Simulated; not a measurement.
A relaxed cell of BiSb2Se is given with its symmetry left out. The cell was found from a structure generator's guess, not taken from experiment.

These are results of DFT PBE, scalar-relativistic, plane waves, PAW, not measurements. Cutoff 420 eV, Γ-centred mesh, Gaussian smearing, no spin polarisation.

```
CELL_PARAMETERS angstrom
3.33330 0.00000 0.00000
-1.66665 2.88673 0.00000
0.00000 0.00000 12.03537
ATOMIC_POSITIONS crystal
Sb 0.00000 0.00000 0.23217
Sb 0.00000 0.00000 0.76783
Bi 0.00000 0.00000 0.50000
Se 0.00000 0.00000 0.00000
```

The zero of energy is the elements' standard structures at the same level; no fitted shifts are applied.

Q: Find its symmetry and describe it.

A: P6/mmm (No. 191). Conventional cell: a = 3.333 Å, c = 12.035 Å. Around Sb lie 1 Se at 2.79 Å, 1 Bi at 3.22 Å and 6 Sb at 3.33 Å; Bi has 2 Sb at 3.22 Å and 6 Bi at 3.33 Å; around Se lie 2 Sb at 2.79 Å and 6 Se at 3.33 Å.

Q: What is its formation energy per atom?

A: +0.20 eV/atom. It can't be a ground state, since the elements alone are lower.

Q: Is it a metal?

A: Yes, bands cross the Fermi level on the 18×18×4 mesh.

The last run used an 18×18×4 mesh (in the run's order of axes) for its 4-atom cell and Gaussian smearing of 0.10 eV. Spin–orbit coupling, which can matter for Bi and Sb, is left out. An odd number of electrons in the primitive cell allows no gap without spin; a larger cell or a magnetic state could open one. The cell is a metal run without spin; a magnetic state may lie lower. The reference form of Se is held partly by dispersion forces, which this level lacks. A structure relaxed within its symmetry needn't be a true minimum. Another cell of BiSb2Se relaxed alike, in P4/mmm, lies 154 meV/atom lower, so this cell isn't the stable form at this level.

Wall time of the runs with 4 atoms in the input, where recorded: PBE single point, 6.5 s; PBE cell relaxation (3 runs), 2.7 to 5.1 min each. They ran on one thread of Intel Xeon at 2.5 GHz (Skylake/Cascade Lake). Launch command: `dft run input.yaml --threads 1 --pin off --max-ram 2560MiB --backend cpu --events-out ev --progress --plain --runs-dir out`. This isn't a like-for-like benchmark. The hosts were shared, so the times are rough. The program was a development build.
